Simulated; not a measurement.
An input:

```yaml
crystal:
  lattice:
    - [3.8184501845, 0.0, 0.0]
    - [-1.9092250922, 3.3068748629, 0.0]
    - [0.0, 0.0, 2.3939027423]
  atoms:
    - { symbol: Mn, position: [0.0, 0.0, 0.0] }
    - { symbol: Mn, position: [0.3333333333, 0.6666666667, 0.5] }
    - { symbol: Mn, position: [0.6666666667, 0.3333333333, 0.5] }
hamiltonian:
  xc: revpbe
  pseudopotentials:
    kind: paw
    paw:
      Mn: "pseudopotentials/Mn.paw"
basis:
  ecutwfc: 420
  fft_grid_basis: typed
kpoints:
  mp_grid: { grid: [10, 10, 14], shift: [0, 0, 0] }
magnetization:
  spin_polarized: false
scf:
  occupations: { method: fermi_dirac, width: 0.1 }
  lower_state_search: "off"
output:
  stress: true
```

and its output:

```
Engine: dft, x86_64-unknown-linux-gnu
Pseudopotentials: kind: paw
Pseudopotential: Mn, paw, valence charge 15, recommended cutoff 420 eV (normal) 
Functional definition: revPBE
  parameter kappa = 1.245
  parameter beta = 0.06672455060314922
  exchange = pbe_x(kappa = kappa, mu = beta*pi^2/3)
  correlation = pbe_c(beta = beta)
Crystal: 3 atoms, lattice volume = 30.228 Å³
Basis set: ecut = 420 eV, 609 PW (Γ)
Bands: 27, of which v1, the nominal top of the filled ones, is band 23 counted from 1 (22 counted from 0)
Symmetry: 24 space group operations
Space group: P6/mmm (ITA 191), of the structure as read, at distance tolerance 3.1e-5 Å
k-points: 112 of 1400
Non-local potential: Mn, projectors of the file, l = 0: 3, l = 1: 2, l = 2: 3, l = 3: 1
PAW form: soft (Blöchl's): semilocal exchange-correlation on the pseudo side does not see the compensation charge
PAW frozen core: Mn, regenerated for the run's functional, and the local potential with it (the file was generated under x = pbe(κ = 0.804, μ = 0.2195149727645171), c = pbe(β = 0.06672455060314922))
PAW one-centre angular grid: Mn, 590 points (default); XC on 64 Gauss nodes
Initial density: superposition of atomic densities (neutral atoms: chi_scale 0, normalization atom), corrected by the library's trained network
Initial wavefunctions: pseudopotential atomic-orbital guess
Functional: x = revpbe(κ = 1.245, μ = 0.2195149727645171), c = pbe(β = 0.06672455060314922)
SCF iter   1: F=—  HF=-11705.901355 eV  |F-HF|=—  |Δ(HF+E_count)|=         —  Δρ=7.43e-3  dr2=8.82e-3  ethr=1.77e-3  ⟨swp⟩=3.5  Hψ=9739  notcnv=0
SCF iter   2: F=—  HF=-11705.902209 eV  |F-HF|=—  |Δ(HF+E_count)|=   8.54e-4  Δρ=4.56e-3  dr2=3.78e-3  ethr=1.96e-5  ⟨swp⟩=2.2  Hψ=5568  notcnv=0
SCF iter   3: F=—  HF=-11705.903058 eV  |F-HF|=—  |Δ(HF+E_count)|=   8.49e-4  Δρ=1.71e-3  dr2=5.71e-4  ethr=8.40e-6  ⟨swp⟩=2.3  Hψ=3808  notcnv=0
SCF iter   4: F=—  HF=-11705.902903 eV  |F-HF|=—  |Δ(HF+E_count)|=   1.55e-4  Δρ=2.98e-4  dr2=1.20e-5  ethr=1.27e-6  ⟨swp⟩=2.8  Hψ=5685  notcnv=0
SCF iter   5: F=—  HF=-11705.902907 eV  |F-HF|=—  |Δ(HF+E_count)|=   3.90e-6  Δρ=9.32e-5  dr2=2.34e-6  ethr=2.67e-8  ⟨swp⟩=2.2  Hψ=5201  notcnv=0
SCF iter   6: F=-11705.902907 eV  HF=-11705.902907 eV  |F-HF|=1.47e-8  |Δ(HF+E_count)|=   4.33e-7  Δρ=2.35e-5  dr2=7.98e-8  ethr=2.22e-10  ⟨swp⟩=4.0  Hψ=13237  notcnv=0
SCF 1 converged in 6 iterations: F = -11705.902907 eV  dr2 = 7.98e-8
SCF converged after 6 iterations
Free energy (F): -11705.902907 eV
Harris-Foulkes:  -11705.902907 eV  (|F-HF|=1.47e-8)
Internal energy: -11705.801279 eV  (E = F + TS)
E sigma→0 (E₀):  -11705.852093 eV
Entropy (-TS):   -0.101629 eV (-33.876 meV/atom)
Fermi energy:    21.939679 eV
--- Per-component energies (eV) ---
  E_band       = -401.780811
  E_kinetic    = 933.656264
  E_local      = -4507.375878  (includes V_loc(G=0)·N_el)
  E_nonlocal   = 707.816340
  E_hartree    = 1895.655192
  E_xc         = -350.199170
  E_vxc        = -448.684867  (∫ρ·V_xc dr)
  E_paw        = -3899.497187  (= ΣΔE_a)
  E_vpaw       = -878.523653  (= ΣTr[D̂ρ^β])
  E_aug_tail   = -0.000027  (compensation charges beyond the density's cutoff)
  E_ewald      = -6485.750218
  E_core_change = -0.106595  (= ΣΔE_core)
  E_smearing   = -0.101629  (= −TS)
  E_closure    = 0.000000  (closes the sum)
  Σ components = -11705.902907   (vs F -11705.902907, Δ=0.00e0)
--- Stress (GPa, compression-positive) ---
       26.677858       0.000000       0.000000
       -0.000000      26.677858       0.000000
        0.000000       0.000000      25.038508
  P = ⅓ Tr σ = 26.1314 GPa (261.314 kbar)
```

Run time: the revPBE equation of state behind this (3 atoms in its input) took 2.5 s of wall time on 2 threads of Intel Xeon Platinum 8259CL (Skylake/Cascade Lake). The host was shared with other jobs. The program was a development build.
